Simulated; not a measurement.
Level of theory: DFT PBE, scalar-relativistic, plane waves, PAW. Settings: cutoff 420 eV, Γ-centred meshes spaced at most about 0.3 Å⁻¹, and about 0.25 Å⁻¹ or finer for metals (2π included), Gaussian smearing. No spin polarisation.

These are static total energies at zero pressure.

Two forms of Si4B were relaxed alike.

1.

```yaml
crystal:
  lattice:
    - [-3.29179, 3.29179, 1.49356]
    - [3.29179, -3.29179, 1.49356]
    - [3.29179, 3.29179, -1.49356]
  atoms:
    - { symbol: Si, position: [0.50000, 0.23840, 0.73840] }
    - { symbol: Si, position: [0.23840, 0.50000, 0.73840] }
    - { symbol: Si, position: [0.50000, 0.76160, 0.26160] }
    - { symbol: Si, position: [0.76160, 0.50000, 0.26160] }
    - { symbol: B, position: [0.00000, 0.00000, 0.00000] }
```

2.

```yaml
crystal:
  lattice:
    - [-4.08073, 4.08073, 2.55715]
    - [4.08073, -4.08073, 2.55715]
    - [4.08073, 4.08073, -2.55715]
  atoms:
    - { symbol: Si, position: [0.43631, 0.21101, 0.59492] }
    - { symbol: Si, position: [0.31369, 0.03899, 0.90508] }
    - { symbol: Si, position: [0.61609, 0.84139, 0.40508] }
    - { symbol: Si, position: [0.59139, 0.68631, 0.72530] }
    - { symbol: Si, position: [0.78899, 0.38391, 0.22530] }
    - { symbol: Si, position: [0.13391, 0.40861, 0.09492] }
    - { symbol: Si, position: [0.96101, 0.86609, 0.27470] }
    - { symbol: Si, position: [0.15861, 0.56369, 0.77470] }
    - { symbol: B, position: [0.75000, 0.25000, 0.50000] }
    - { symbol: B, position: [0.00000, 0.00000, 0.00000] }
```

Problem. Which form is favoured at zero pressure, and by what margin per atom?

Solution. Cell 2 is lower, by 0.38 eV/atom. Cell 1 has space group I4/mmm (No. 139), 12.9 Å³/atom and no gap on its mesh; cell 2 has Si and B ordered on diamond sites, space group I4_1/a (No. 88), 17.0 Å³/atom and no gap. Counting Si atoms around B (those within 1.25 times the shortest such distance or 1.15 times the sum of covalent radii, 1.27 where that leaves under three), cell 1 has B 8 and cell 2 has B 4. Cell 1 holds Si–Si units of three or more atoms (shortest 2.44 Å); cell 2 holds Si–Si bonds in all directions (shortest 2.37 Å). The lower one is the more open, so pressure narrows the difference. Even the lower one lies +0.14 eV/atom against the reference forms of the elements (uncorrected), so neither is stable at this level. In cell 1, Si has 2 B at 2.28 Å, 2 Si at 2.44 Å and 4 Si at 2.68 Å; B is surrounded by 8 Si at 2.28 Å. In cell 2, Si has 1 B at 2.03 Å and 3 Si at 2.37–2.38 Å; B is surrounded by 4 Si at 2.03 Å. Both come from invented guesses.

Cells relaxed within their symmetry can be saddle points.
